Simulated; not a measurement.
CoN

CoN is taken as a test cell of our own (not relaxed), 2 atoms in the cell.

```
Co N
1.0
     0.00000    2.15000    2.15000
     2.15000    0.00000    2.15000
     2.15000    2.15000    0.00000
Co N
1 1
Cartesian
  0.0000 0.0000 0.0000
  2.1500 2.1500 2.1500
```

Atoms are numbered from 1 in the order listed.

Theory: DFT, r2SCAN, JTH PAW, plane waves, scalar-relativistic in a development build ahead of 0.2.0.

```json
{
 "Plane-wave cutoff": "1320 eV",
 "k-point mesh": "2×2×2 (shift 0.5 0.5 0.5)",
 "Occupations": "Fermi–Dirac smearing, 0.1 eV"
}
```

Moments by site are taken inside atomic spheres; the rest lies between them.

With one magnetic atom in the cell its copies can only be parallel; orders in a larger cell may lie lower.

The mesh is coarse, so energy differences (and at times their sign) aren't converged.

Orders that need a larger cell or non-collinear spins weren't tried.

In a plain SCF nothing is tried after convergence. The default search runs further SCF cycles only where the state itself hints at a lower one. The standard search may also try other magnetic orders and fillings, and need not reach the lowest state. With a search on, the program may also reshape the start on open shells.

Question: The cell was converged 5 times from various starts and settings. Describe the lowest state found.

Answer: Non-magnetic. It was reached from: standard search for lower states [Co1 2.00 μB]; default search for lower states [spin off].

Question: A run starts from: plain SCF [Co1 2.00 μB]. What does it converge to?

Answer: It converges in 26 iterations to a state 199 meV/atom above the lowest: spin-polarised, site moments Co1 2.08 μB, total 2.01 μB per cell.

Time and hardware: 3 timed runs behind this (r2SCAN single point; inputs of 2 atoms) took 1 to 7.1 s of wall time each, on 2 threads (processor not recorded).
